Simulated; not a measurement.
A single layer of LaI2 after relaxation:

```yaml
crystal:
  lattice:
    - [4.24688, 0.00000, 0.00000]
    - [-2.12344, 3.67790, 0.00000]
    - [0.00000, 0.00000, 32.00000]
  periodic: [true, true, false]
  atoms:
    - { symbol: La, position: [0.00000, 0.00000, 0.50000] }
    - { symbol: I, position: [0.33333, 0.66667, 0.56646] }
    - { symbol: I, position: [0.33333, 0.66667, 0.43354] }
```

Level of theory: DFT PBE+D3(BJ), scalar-relativistic, plane waves, PAW. Plane waves to 420 eV, a k mesh through Γ of 9×9×1 on the computed 3-atom cell and Gaussian smearing (0.02 eV); collinear spin with starting moments 0.4 0.0 0.0 μB. No periodic images along c.

| Quantity | Value |
| --- | --- |
| Band gap on the sampled k points | 0.36 eV |
| Least direct gap | 0.79 eV |
| Ionisation potential from the Kohn-Sham band edge | 3.91 eV |
| Electron affinity from the Kohn-Sham band edge | 3.56 eV |
| Nature of the gap | between opposite spins; within one spin it is 0.65 eV (up) and 3.21 eV (down) at most |
| Moment | 1.00 μB per cell |
| Bader charges (e) | La1 1.30, I2 -0.65, I3 -0.65 |

The state reached may not be the lowest one. Spin-orbit coupling is left out, which matters for the bands of heavy elements. Empty f levels come out too low without a Hubbard U and can form the conduction band's edge or flat bands above it. The sheet is a generated trial structure of the 1H type, which may not exist. Gaps are read on the k points sampled, so a band crossing between them can be missed.

Time and hardware: the PBE+D3(BJ) single point behind this (3 atoms in its input) took 38 s of wall time on 4 threads of Intel Xeon Platinum 8559C (Emerald Rapids), with a peak memory of 1.3 GiB. The command was `dft run input.yaml --threads 4 --pin off --max-ram 10240MiB --backend cpu --events-out ev --progress --plain --runs-dir out`. The host was shared, and the program was a development build.
